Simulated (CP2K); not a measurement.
Runs of CP2K 2026.2 on TiSe. It takes space group Pm-3m (No. 221, cubic). The conventional cell has a = 3.403 Å, b = 3.403 Å, c = 3.403 Å, α = 90.00°, β = 90.00°, γ = 90.00°. Around Ti (site symmetry m-3m) lie 8 Se at 2.95 Å. Se (site symmetry m-3m) is surrounded by 8 Ti at 2.95 Å. The cell comes from a database or a generator and needn't be the stable form of this composition.

```csv
task,level,NGRIDS,CUTOFF of the grids,cutoff of the non-local correlation (Ry),points a segment of the path (NPOINTS),bands added on the path,gap on the mesh (eV),pressure (GPa)
single point,optB88-vdW,4,675 Ry,300,-,-,none,-12.8
single point,PBE,4,675 Ry,-,-,-,none,-13.7
single point,PBE,5,450 Ry,-,-,-,none,-13.7
single point,BEEF-vdW,4,675 Ry,300,-,-,none,-12.4
band structure,PBEsol,4,675 Ry,-,8,2,none,(a)
band structure,LDA,4,675 Ry,-,8,2,none,-19.1
```

Alike in all rows: potentials or basis POTENTIAL_UZH Ti GTH-PBE-q12, Se GTH-PBE-q6; TZVP-MOLOPT-PBE-GTH basis; no spin polarisation; cell as given; k mesh 8 × 8 × 8; smearing fermi-dirac 0.05 eV.

**Question.** Fill in the values left out.

**Answer.** (a) -17.2.

Caveats: the basis of atomic orbitals isn't converged, which shifts pressures, moduli and gaps; the potentials were made for another functional, which shifts forces and pressure (some runs).

A k mesh can miss the band edges, and the runs leave out spin-orbit coupling on Se.

A gap of «none» marks a metal or a gap under the smearing width.

Not every run made on this cell is shown here.

Wall-clock times with 2 atoms in the input: PBE single point (2 runs), 26 to 35 s each; LDA band structure, 33 s; PBEsol band structure, 36 s; optB88-vdW single point, 37 s; BEEF-vdW single point, 37 s. They ran on one thread of Arm Neoverse V2. Launch command of the longest: `OMP_NUM_THREADS=1 cp2k.psmp -i tise_scf.inp -o tise_scf.out`. The times give a sense of scale, and aren't a controlled comparison. The hosts were shared with other jobs, which can slow a run.
